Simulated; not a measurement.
**Two states of EuCo3B2**

```xyz
6
Lattice="2.6115 4.4811 -0.0080 -2.6498 4.5032 -0.0117 0.0023 -0.0070 3.2471" Properties=species:S:1:pos:R:3 pbc="T T T"
Co   -0.1459    4.4539    1.8324
Co   -1.0970    6.8541    1.4940
Co   -1.3120    2.2349    1.5383
B     0.0287    3.1041    3.2079
B    -0.0099    5.8956    3.2204
Eu   -2.6174    4.5236    0.3980
```

Single point with r2SCAN. Cutoff 500 eV, PAW datasets, 4×4×6 (shifted by 0.5, 0, 0.5 steps) k mesh, fermi-dirac filling (width 0.1 eV).

State A: Co1 up, Co2 up, Co3 down, Eu6 down (collinear spin). State B: Co1 up, Co2 down, Co3 up, Eu6 down (collinear spin).

Question: Compare the two self-consistent states.

Answer: State A is lower by 0.9 meV an atom at zero smearing. So small a gap isn't resolved on this mesh where a state is a metal.

| state | free energy (meV/atom) | largest moment in a small sphere (μB) | net moment (μB/cell) | gap on mesh (eV) | pressure (GPa) | largest force (eV/Å) |
| --- | --- | --- | --- | --- | --- | --- |
| A | 0.0 | 6.55 | 5.41 | metal | -13.8 | 2.09 |
| B | 1.1 | 6.55 | 5.54 | metal | -13.7 | 2.22 |

Origin: a cell with some sites substituted, so it need not be a known compound. Caveats: the k mesh is coarse if the cell is a metal; atoms or cell far from equilibrium; f shells without a U or exact exchange are poorly placed.

Cost: of two timed runs behind this (inputs of 6 atoms), the shorter took 5 min of wall time and the longer 5.3 min, on one thread (processor not recorded). The program was a development build.
